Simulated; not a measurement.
An ordered 8-atom cell of B2SbAs on the zincblende lattice (P-4m2), relaxed with r2SCAN. Space group P-4m2 (No. 115), tetragonal; a = 3.550 Å, c = 10.055 Å in the conventional setting, 15.84 Å³ an atom. Around As lie 4 B at 2.12–2.13 Å; around B lie 4 As at 2.13 Å; around B lie 2 As at 2.12 Å and 2 Sb at 2.24 Å; around Sb lie 4 B at 2.23–2.24 Å; around B lie 4 Sb at 2.23 Å.

```cif
data_structure
_symmetry_space_group_name_H-M 'P-4m2'
_symmetry_Int_Tables_number 115
_cell_length_a 3.5498
_cell_length_b 3.5498
_cell_length_c 10.0549
_cell_angle_alpha 90.000
_cell_angle_beta 90.000
_cell_angle_gamma 90.000
_cell_volume 126.70
loop_
_atom_site_label
_atom_site_type_symbol
_atom_site_symmetry_multiplicity
_atom_site_Wyckoff_symbol
_atom_site_fract_x
_atom_site_fract_y
_atom_site_fract_z
_atom_site_occupancy
As1 As 2 g 0.50000 0.00000 0.11623 1
B1 B 1 b 0.50000 0.50000 0.00000 1
B2 B 2 e 0.00000 0.00000 0.76878 1
Sb1 Sb 2 g 0.50000 0.00000 0.63355 1
B3 B 1 c 0.50000 0.50000 0.50000 1
```

The questions ask for values computed with a plane-wave code on this geometry. (Calculated; non-magnetic; the phase may be known or hypothetical.)

Question: Is there a gap with r2SCAN, and of what kind?

Answer: With r2SCAN the valence top lies at Γ and the conduction bottom at Γ–Z (0.75 of the way from Γ), 0.79 eV higher; the smallest vertical gap, at Γ, is 0.81 eV.

Question: What does PBE+SOC give for the gap (8×8×4 mesh)?

Answer: With PBE+SOC the valence top lies at Γ and the conduction bottom at Γ–Z (0.75 of the way from Γ), 0.58 eV higher; the smallest vertical gap, at Γ, is 0.61 eV. The gap differs by -0.21 eV from r2SCAN's.

Question: How does the gap change from r2SCAN to HSE06 (4×4×2)?

Answer: With HSE06 the valence top lies at Γ and the conduction bottom at Γ–Z (0.75 of the way from Γ), 1.28 eV higher; the smallest vertical gap, at Γ, is 1.31 eV. The gap differs by +0.49 eV from r2SCAN's.

Question: How does the gap change from r2SCAN to PBE0 (4×4×2)?

Answer: The PBE0 gap is indirect, 1.97 eV (Γ to Γ–Z (0.75 of the way from Γ)), below the direct gap of 2.00 eV at Γ. The gap differs by +1.18 eV from r2SCAN's.

Question: Roughly how does the cost of the PBE+SOC run (8×8×4) compare with r2SCAN's (8×8×4)?

Answer: About 2.9 times as much (2.5 core-minutes against 50 core-seconds, on 4 threads of AMD EPYC 7B13 (Zen 3), on a shared host).

Question: What do these levels agree on?

Answer: Direct and least gap lie within 0.04 eV at some levels, so the kind of gap isn't settled.

Only the levels marked +SOC include spin-orbit coupling.

Where an edge lies off the special points, it is a point of the mesh or the k point where a search put PBE's edge or least direct gap, reused for the other functionals, whose own edges may lie a little apart.

The meshes of the hybrids are coarse, so their gaps aren't converged to the digits shown.

PBE's own run along the path (0.67 eV) came before the search for the edges and missed one, so it isn't listed.
